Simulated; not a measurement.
# LiH2N: the cost of one run

Program: an electronic-structure code. Level of theory: DFT PBE, scalar-relativistic, plane waves, PAW. These are calculated values, not measurements.

## Step 1: The structure to begin with

It takes space group I-4 (No. 82, tetragonal). The conventional cell has a = 5.043 Å, b = 5.043 Å, c = 10.226 Å, α = 90.00°, β = 90.00°, γ = 90.00°. Li (site symmetry 2) has 4 N at 2.11 to 2.15 Å and 4 H at 2.22 to 2.36 Å as nearest neighbours. Li (site symmetry -4) has 4 N at 2.07 Å as nearest neighbours. Li (site symmetry -4) is surrounded by 4 H at 2.07 Å and 4 N at 2.24 Å. Around H (site symmetry 1) lie 1 N at 0.86 Å. Around H (site symmetry 1) lie 1 N at 0.89 Å. Around N (site symmetry 1) lie 2 H at 0.86 to 0.89 Å.

As a file:

```cif
data_structure
_symmetry_space_group_name_H-M 'I-4'
_symmetry_Int_Tables_number 82
_cell_length_a 5.0431
_cell_length_b 5.0431
_cell_length_c 10.2262
_cell_angle_alpha 90.000
_cell_angle_beta 90.000
_cell_angle_gamma 90.000
_cell_volume 260.08
loop_
_atom_site_label
_atom_site_type_symbol
_atom_site_symmetry_multiplicity
_atom_site_Wyckoff_symbol
_atom_site_fract_x
_atom_site_fract_y
_atom_site_fract_z
_atom_site_occupancy
Li1 Li 4 f 0.00000 0.50000 0.00300 1
Li2 Li 2 a 0.00000 0.00000 0.00000 1
Li3 Li 2 d 0.50000 0.00000 0.25000 1
H1 H 8 g 0.13000 0.15000 0.38200 1
H2 H 8 g 0.27000 0.32000 0.30600 1
N1 N 8 g 0.26600 0.25400 0.38700 1
```

(A quick probe on a coarse mesh, which set the mesh and smearing, is not shown.)

## Step 3: A loose first relaxation

Input file input.yaml:

```yaml
crystal:
  lattice:
    - [-2.52155, 2.52155, 5.1131]
    - [2.52155, -2.52155, 5.1131]
    - [2.52155, 2.52155, -5.1131]
  atoms:
    - { symbol: Li, position: [0.503, 0.003, 0.5] }
    - { symbol: Li, position: [0.997, 0.497, 0.5] }
    - { symbol: Li, position: [0.0, 0.0, 0.0] }
    - { symbol: Li, position: [0.25, 0.75, 0.5] }
    - { symbol: H, position: [0.532, 0.512, 0.28] }
    - { symbol: H, position: [0.488, 0.768, 0.02] }
    - { symbol: H, position: [0.232, 0.252, 0.72] }
    - { symbol: H, position: [0.748, 0.468, 0.98] }
    - { symbol: H, position: [0.626, 0.576, 0.59] }
    - { symbol: H, position: [0.424, 0.014, 0.05] }
    - { symbol: H, position: [0.986, 0.036, 0.41] }
    - { symbol: H, position: [0.964, 0.374, 0.95] }
    - { symbol: "N", position: [0.641, 0.653, 0.52] }
    - { symbol: "N", position: [0.347, 0.867, 0.988] }
    - { symbol: "N", position: [0.133, 0.121, 0.48] }
    - { symbol: "N", position: [0.879, 0.359, 0.012] }
basis:
  ecutwfc: 420
kpoints:
  mp_grid: { grid: [6, 6, 6] }
hamiltonian:
  xc: pbe
scf:
  occupations: { method: gaussian, width: 0.1 }
  lower_state_search: "off"
output:
  forces: true
  stress: true
  eigenvalues: true
relax:
  adjacent_minimum: "off"
  f_tol: 0.04
  max_steps: 70
  cell: { stress_tol: 0.4 }
```

Command:

```console
dft run input.yaml --threads 1 --pin off --max-ram 2560MiB --backend cpu --events-out ev --progress --plain --runs-dir out
```

Q: Estimate wall time and peak memory on 1 thread of Arm Neoverse V2, shared host.

About 1.9 min, with a peak of 0.44 GiB.
